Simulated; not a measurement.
# CrF3: reading a single point

```xyz
4
Lattice="3.8308 0.0000 0.0000 0.0000 3.8308 0.0000 0.0000 0.0000 3.8308" Properties=species:S:1:pos:R:3 pbc="T T T"
Cr    0.0000    0.0000    0.0000
F     1.9154    0.0000    0.0000
F     0.0000    1.9154    0.0000
F     0.0000    0.0000    1.9154
```

Single point with r2SCAN, collinear spin. Cutoff 500 eV, PAW datasets, 6×6×6 Γ-centred k mesh, fermi-dirac filling (width 0.0561 eV).

Magnetic state (reached from a saved solution, and it need not be the lowest): Cr1 up.

(1) Is the cell too large or too small?

(2) Describe some of the short contacts.

(3) What is the band gap?

(4) Which orbitals make up the band edges?

(5) What is the formation energy?

Origin: a known structure type with other elements, at an estimated volume, so it need not be a known compound.

Results:

(1) The pressure is -2.3 GPa (compression positive), so with the atoms held at these fractions the cell would first shrink.

(2) Cr–F at 1.92 Å: least valence density 0.57 e/Å³ and ELF 0.07 there. These are pseudo-fields; inside the PAW spheres they differ from the all-electron ones.

(3) The gap is 1.66 eV, indirect or between spins (the least direct gap found is 2.11 eV).

(4) Within 0.7 eV of the edges, the states project mainly on Cr d (68 %) and F p (27 %) below the gap and on Cr d (84 %) above it.

(5) -3.05 eV an atom against the elements' usual phases (free molecules for gases, crystals otherwise, with no correction for O₂ or N₂), so it is bound against them; other compounds may still compete. Relaxing would lower it.

Run time: the run behind this (4 atoms in its input) took 43 s of wall time on one thread (processor not recorded). The program was a development build.
